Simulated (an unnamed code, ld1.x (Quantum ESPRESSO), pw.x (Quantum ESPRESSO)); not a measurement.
## From atom to crystal: PAW potential for Ta (Z = 73)

- Element: Ta
- Generator: ld1.x (Quantum ESPRESSO) 7.5
- Type: PAW
- Functional: PBE
- Relativity: scalar-relativistic
- Frozen core: [Xe] 4f14
- Valence charge: 5
- Reference configuration: 5d3 6s1.75 6p0.25
- Partial waves: 6s (bound): rcut 2.40, rcutus 3.10 bohr; 6s channel at 2 Ry: rcut 2.40, rcutus 3.10 bohr; 6p (bound): rcut 2.55, rcutus 3.30 bohr; 6p channel at 0.55 Ry: rcut 2.55, rcutus 3.30 bohr; 5d (bound): rcut 1.55, rcutus 1.90 bohr; 5d channel at 0.9 Ry: rcut 1.55, rcutus 1.90 bohr
- Local potential: all-electron potential smoothed inside 2.90 bohr (lloc = -1)
- Core correction: Bessel-smoothed model core inside 1.75 bohr
- Augmentation charge: PSQ, inside the norm-conserving radii

Crystal test: diamond Ta in pw.x 7.5, no spin, 8³ k-points, Fermi–Dirac smearing 0.01 Ry, cutoffs 45/360 Ry. The reference is all-electron LAPW (unnamed code) with the same functional, mesh and smearing; V0 and B0 come from Birch–Murnaghan fits to the pressures at five volumes. Errors are pseudo minus all-electron; Δ is the rms difference of the E(V) curves that follow from these fits, minima aligned, over ±6 % about the mean V0. Mesh and smearing are coarse, so the numbers serve the comparison and aren't converged zero-temperature values; the lattice is a test structure that the element need not adopt.

```csv
V (Å³/atom),P all-electron (GPa),P pseudo (GPa)
27.063,3.83,4.41
27.775,1.81,2.35
28.487,-0.00,0.50
29.199,-1.63,-1.17
29.911,-3.08,-2.68
```

All-electron: a0 = 6.108 Å (V0 = 28.49 Å³/atom), B0 = 68.6 GPa.

Pseudopotential: mean pressure error (GPa): +0.50; a0 (Å): 6.123; a0 error (%): +0.24; B0 error (%): +0.2; Δ (meV/atom): 3.1. The largest radius (3.30 bohr) exceeds half the bond length (2.50 bohr), so the spheres overlap, which is one possible source of error among others.

At the middle volume, how do free energy and pressure move when the wave cutoff is lowered (ecutrho held at 360 Ry)?

| cutoff (Ry) | shift of F (meV/atom) | shift of P (GPa) |
| --- | --- | --- |
| 20 | +497.8 | -12.30 |
| 27 | +33.2 | -1.42 |
| 36 | +6.2 | +0.10 |

The run at the middle volume (29 k-points, 19 iterations) took about 42 s on one core of a shared host (Neoverse-V1, 32 threads, 247 GiB, load 23).
